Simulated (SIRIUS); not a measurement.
The system is PtS.

```
Pt S
1.0
     0.00000    2.66755    2.66755
     2.66755    0.00000    2.66755
     2.66755    2.66755    0.00000
Pt S
1 1
Direct
  0.50000 0.50000 0.50000
  0.00000 0.00000 0.00000
```

The cell comes from a database or a generator and needn't be the stable form of this composition.

Base run:

| Item | Value |
| --- | --- |
| Program | SIRIUS 7.10.0 |
| Functional | PBE |
| Potentials or basis | GBRV 1.5 PBE (ultrasoft) |
| Cutoff | 557 eV |
| Density cutoff | 5442 eV |
| k mesh | 9 × 9 × 9 |
| Occupations | fermi-dirac, width 0.05 eV |
| Spin | no spin polarisation |

Its results: band gap on the k mesh none (metal or under the smearing width); pressure -16.7 GPa.

Question: The run is repeated on the same cell with these changes: potentials or basis from GBRV 1.5 PBE (ultrasoft) to PseudoDojo 0.5 PBE standard (scalar relativistic); cutoff from 557 eV to 1152 eV; density cutoff from 5442 eV to 4606 eV; valence electrons from 22 to 24. What comes out?

Answer: Band gap on the k mesh none (metal or under the smearing width); pressure -16.3 GPa.

Of two timed runs behind this (PBE single point; inputs of 2 atoms), the shorter took 24 s of wall time and the longer 68 s, on one thread of Arm Neoverse V1. The hosts were shared, so the times are rough.
